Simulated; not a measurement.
The calculation used DFT PBE, scalar-relativistic, plane waves, PAW. Settings: cutoff 420 eV, Γ-centred meshes spaced at most about 0.3 Å⁻¹, and about 0.25 Å⁻¹ or finer for metals (2π included), Gaussian smearing. No spin polarisation in the final relaxations.

These are static total energies at zero pressure. All come from trial cells, and lower structures may exist.

Question: These unrelaxed guesses for In₂Au are each relaxed within their symmetry. Order them by the energy at which they end, lowest first.
A.

Space group F-43m (No. 216). a = 6.984 Å, b = 6.984 Å, c = 6.984 Å, α = 90.00°, β = 90.00°, γ = 90.00°
```tsv
atom	site	symmetry	x	y	z
In	4b	-43m	0.5000	0.0000	0.0000
In	4d	-43m	0.2500	0.2500	0.7500
Au	4c	-43m	0.2500	0.2500	0.2500
```

B.

Space group P4/mmm (No. 123). a = 5.610 Å, b = 5.610 Å, c = 4.821 Å, α = 90.00°, β = 90.00°, γ = 90.00°
| atom | site | symmetry | x | y | z |
| --- | --- | --- | --- | --- | --- |
| In | 2f | mmm. | 0.0000 | 0.5000 | 0.0000 |
| Au | 1c | 4/mmm | 0.5000 | 0.5000 | 0.0000 |

C.

Space group P-3m1 (No. 164). a = 3.699 Å, b = 3.699 Å, c = 5.028 Å, α = 90.00°, β = 90.00°, γ = 120.00°
```json
{"atom": "In", "site": "2d", "symmetry": "3m.", "x": "0.3333", "y": "0.6667", "z": "0.2500"}
{"atom": "Au", "site": "1a", "symmetry": "-3m.", "x": "0.0000", "y": "0.0000", "z": "0.0000"}
```

D.

Space group P4/mmm (No. 123). a = 4.629 Å, b = 4.629 Å, c = 3.049 Å, α = 90.00°, β = 90.00°, γ = 90.00°
```csv
atom,site,symmetry,x,y,z
In,2e,mmm.,0.0000,0.5000,0.5000
Au,1a,4/mmm,0.0000,0.0000,0.0000
```

Answer: C (ends in P-3m1, cadmium iodide type, 0 meV/atom), D (ends in P4/mmm, 45 meV/atom), A (ends in F-43m, 138 meV/atom), B (ends in P4/mmm, 239 meV/atom).

Spin–orbit coupling, which can matter for Au, is left out. Cells relaxed within their symmetry can be saddle points. The part of the Crystallography Open Database at hand lists In2Au in space group No. 225, which no cell shown has. Some structure types and database cells were kept out of the candidates from the start, so a known form may be missing.

Run times: 4 of the runs behind this (PBE cell relaxation; inputs of 3 atoms) took 34 to 75 s of wall time each, on one thread of Intel Xeon Platinum 8559C (Emerald Rapids). Launch command: `dft run input.yaml --threads 1 --pin off --max-ram 2560MiB --backend cpu --events-out ev --progress --plain --runs-dir out`. The hosts were shared, and the program was a development build.
